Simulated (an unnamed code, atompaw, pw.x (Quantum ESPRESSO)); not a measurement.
**pw.x on sc In: one setting changed**

Potential: PAW, atompaw 4.2.0.5, PBE; core [Kr] 4d10, reference 5s2 5p1; waves: 5s (bound): rc 2.45 bohr; 5s channel at 0.45 Ry: rc 3.00 bohr; 5p (bound): rc 3.00 bohr; 5p channel at 1.75 Ry: rc 3.00 bohr; 5d channel at -0.1 Ry: rc 3.00 bohr; 5d channel at 0.7 Ry: rc 3.00 bohr; local part: bessel scheme, radius 2.60 bohr; core correction: smooth core density matched at 2.50 bohr; augmentation: besselshape compensation charge, radius 2.35 bohr; PAW radius 3.00 bohr; waves and projectors: custom rrkj vanderbiltortho.

The reference run (k-mesh 11³, cutoffs 40/400 Ry, Fermi–Dirac 0.01 Ry, mixing_beta 0.4, conv_thr 1e-9, no spin) gives 0.43 GPa at 29.637 Å³/atom, where all-electron LAPW gives 0.08 GPa. This run, with its own iteration cap, changes k-mesh points per axis to 1, a wrong or extreme entry chosen on purpose.

```
&control
  calculation='scf', prefix='x', pseudo_dir='./', outdir='./tmp', tstress=.true., disk_io='none'
/
&system
  ibrav=0, nat=1, ntyp=1, ecutwfc=40, ecutrho=400, nbnd=8,
  occupations='smearing', smearing='fd', degauss=0.01
/
&electrons
  conv_thr=1e-09, mixing_beta=0.4, electron_maxstep=70
/
ATOMIC_SPECIES
In 1.0 In.UPF
CELL_PARAMETERS angstrom
  3.09464911 0.00000000 0.00000000
  0.00000000 3.09464911 0.00000000
  0.00000000 0.00000000 3.09464911
ATOMIC_POSITIONS crystal
In 0.0000 0.0000 0.0000
K_POINTS automatic
1 1 1 0 0 0
```

```bash
pw.x < In.scf.in > In.scf.out
```

Problem. How does the run end?

Solution. It converges in 36 iterations; the free energy moves by -756.9 meV/atom and the pressure by -31.14 GPa. The result is not a property of the crystal.

```
Message from routine setup:
     using ibrav=0 with symmetry is DISCOURAGED, use correct ibrav instead
     lattice parameter (alat)  =       5.8480  a.u.
     unit-cell volume          =     200.0004 (a.u.)^3
     number of electrons       =         3.00
     number of Kohn-Sham states=            8
     kinetic-energy cutoff     =      40.0000  Ry
     charge density cutoff     =     400.0000  Ry
     scf convergence threshold =      1.0E-09
     Exchange-correlation= SLA PW PBX PBC
     number of k points=     1  Fermi-Dirac smearing, width (Ry)=  0.0100
     negative rho (up, down):  2.238E-02 0.000E+00
     iteration #  1     ecut=    40.00 Ry     beta= 0.40
     total energy              =    -321.19701155 Ry
     estimated scf accuracy    <       0.18779889 Ry
     iteration #  2     ecut=    40.00 Ry     beta= 0.40
     total energy              =    -321.18388721 Ry
     estimated scf accuracy    <       0.04943840 Ry
     iteration #  3     ecut=    40.00 Ry     beta= 0.40
     total energy              =    -321.19693689 Ry
     estimated scf accuracy    <       0.15814006 Ry
     [... 30 iterations left out ...]
     iteration # 34     ecut=    40.00 Ry     beta= 0.40
     total energy              =    -321.19565043 Ry
     estimated scf accuracy    <       0.00000016 Ry
     iteration # 35     ecut=    40.00 Ry     beta= 0.40
     total energy              =    -321.19565045 Ry
     estimated scf accuracy    <          1.7E-09 Ry
     iteration # 36     ecut=    40.00 Ry     beta= 0.40
     the Fermi energy is    10.9862 ev
!    total energy              =    -321.19565045 Ry
     estimated scf accuracy    <          4.2E-10 Ry
     smearing contrib. (-TS)   =      -0.03441942 Ry
     convergence has been achieved in  36 iterations
          total   stress  (Ry/bohr**3)                   (kbar)     P=     -307.01
     Message from routine punch:
     Nothing written, as per user request (disk_io='none')
```

The run took about 26 s on one core of a shared server CPU.

Quantum ESPRESSO was version 7.5.
